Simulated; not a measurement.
**Phonon-limited resistivity of LuHg — the program, plane waves and PAW**

Space group Pm-3m (No. 221), 2 atoms in the cell of the first input below: a = 3.655 Å, b = 3.655 Å, c = 3.655 Å, α = 90.00°, β = 90.00°, γ = 90.00°.

The cell was built from a prototype of a structure type listed for this compound, relaxed without spin–orbit coupling to zero pressure (pressure 0.0 GPa with this functional, without spin–orbit coupling). Functional: PBE.

Input:

```yaml
crystal:
  lattice:
    - [3.654801175, 0.0, 0.0]
    - [0.0, 3.654801175, 0.0]
    - [0.0, 0.0, 3.654801175]
  atoms:
    - { symbol: Lu, position: [0.0, 0.0, 0.0] }
    - { symbol: Hg, position: [0.5, 0.5, 0.5] }
basis:
  ecutwfc: 420
  ecutrho_ratio: 4
kpoints:
  mp_grid: { grid: [10, 10, 10] }
hamiltonian:
  xc: pbe
scf:
  occupations: { method: methfessel_paxton, width: 0.2 }
output: {}
phonons:
  supercell: [2, 2, 2]
  qpath:
    path:
      - [[0.0, 0.0, 0.0], [0.0, 0.5, 0.0], [0.5, 0.5, 0.0], [0.0, 0.0, 0.0], [0.5, 0.5, 0.5], [0.0, 0.5, 0.0]]
      - [[0.5, 0.5, 0.5], [0.5, 0.5, 0.0]]
    npoints: 6
  electrical_resistivity: { mesh: [20, 20, 20], temperatures: [50, 100, 200, 300, 500] }
  superconductivity: { mesh: [20, 20, 20], eliashberg_equations: false }
```

```bash
dft run input.yaml --threads 8 --pin off --max-ram 15360MiB --backend cpu --events-out ev --progress --plain --runs-dir out
```

Time: 100 s on 8 threads of Arm Neoverse V2 (shared host), peak memory 3.7 GiB.

λ_tr,xx from the finest mesh down: 0.467, 0.498, 0.722. The next coarser mesh moves the resistivity at 300 K by 14 % along the axis that moves most.

The run gives λ_tr,xx = 0.467 and a Drude plasma energy ħω_p,xx = 4.91 eV.

Task: Estimate the resistivity along x at 300 K from the high-temperature formula.

Result: ħ/τ = 2π λ_tr k_B T = 0.0759 eV and ρ = 1/(ε0 ω_p² τ) = 23.41 μΩ cm. The Boltzmann solution gives 22.54 μΩ cm, so the estimate is 4 % high, which is less than the mesh moves the solution along x.

```
T (K)  ρ_xx (μΩ cm)  ρ_zz (μΩ cm)  formula, xx  R_H, field along x, y or z (10⁻¹¹ m³/C)
   50          2.74          2.74         3.90                                        –
  100          7.07          7.07         7.80                                    7.79*
  200         14.96         14.96        15.61                                     8.77
  300         22.54         22.54        23.41                                    9.05*
  500         37.53         37.53        39.01                                    9.36*
```

A star marks Hall coefficients that aren't converged: the next coarser mesh moves them by over a fifth (field along z at 300 K: 9.05 against 11.03). A dash marks a Hall coefficient that the run withholds. At 300 K the next coarser mesh moves R_H by up to 22 %.

At 50 K the solution is 0.7 times the linear formula, and at 500 K 0.96 times. The formula is meant for temperatures above the phonon energies and for bands that vary little within k_B T.

Caveats: melting below the highest temperature wasn't checked; no spin-orbit coupling, which matters for these elements; not converged in the fine mesh; small supercell, couplings not converged in it.

Phonon scattering in LuHg is close to its classical limit by 200 K. From there up, the resistivity rises almost linearly and stays a nearly constant few per cent below the formula. Heavy atoms give low phonon energies, so the mode populations, and with them the scattering rate, grow in proportion to temperature. At 50 K the solution falls well below the line, mainly because the higher modes are partly frozen out. The small offset that persists on heating can't come from freezing out. It probably reflects scattering rates or velocities that vary over the Fermi surface, which a single averaged coupling misses. Since the formula and the solution share the same electron–phonon couplings, their agreement supports the simplified transport picture, not the absolute resistivity. The positive Hall coefficient at 200 K suggests that hole-like parts of the Fermi surface dominate the Hall response, but with several bands possible it gives no direct carrier count.
